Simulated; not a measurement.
CuO:

```
Cu O
1.0
     0.00000    2.32725    2.32725
     2.32725    0.00000    2.32725
     2.32725    2.32725    0.00000
Cu O
1 1
Direct
  0.00000 0.00000 0.00000
  0.25000 0.25000 0.25000
```

Measurements of this composition are mostly on another form, of space group No. 15.

| Quantity | Value |
| --- | --- |
| Program | unnamed code |
| Task | relaxation of cell and atoms |
| Functional | PBE |
| Potentials or basis | all-electron LAPW, scalar-relativistic |
| Basis error allowed | 0.002 eV/atom |
| k mesh | 8 × 8 × 8 |
| Occupations | fermi-dirac, width 0.05 eV |
| Spin | no spin polarisation |

At the start: volume 12.60 Å³/atom.

Question: Where does the relaxation end?

Answer: Over 6 steps the energy falls by 33.8 meV/atom and the volume is 11.57 Å³/atom (-8.2 %); space group F-43m (No. 216, to 0.05 Å).

The path:
```csv
step,energy change (eV),largest force (eV/Å),volume (Å³)
1,0.0000,0.0000,25.21
2,-0.0482,0.0000,24.21
3,-0.0670,0.0000,22.95
4,-0.0677,0.0000,23.16
5,-0.0677,0.0000,23.14
6,-0.0677,0.0000,23.14
```

Final structure:
```cif
data_structure
_symmetry_space_group_name_H-M 'P 1'
_symmetry_Int_Tables_number 1
_cell_length_a 3.1985
_cell_length_b 3.1985
_cell_length_c 3.1985
_cell_angle_alpha 60.000
_cell_angle_beta 60.000
_cell_angle_gamma 60.000
_cell_volume 23.14
loop_
_atom_site_label
_atom_site_type_symbol
_atom_site_fract_x
_atom_site_fract_y
_atom_site_fract_z
_atom_site_occupancy
Cu1 Cu 0.00000 0.00000 0.00000 1
O1 O 0.25000 0.25000 0.25000 1
```

Caveat: the k mesh is thin for a metal, which can move the energy by tens of meV per atom; the run has no spin polarisation.

Run time: the PBE cell relaxation behind this (2 atoms in its input) needed 60 s of wall time on one thread of AMD EPYC (Zen 3), with a peak memory of 0.3 GiB. Launch command: `dft run input.yaml --threads 1 --pin off --max-ram 3072MiB --backend cpu --events-out ev --progress --plain --runs-dir out`. The host was shared with other jobs. The program was a development build.
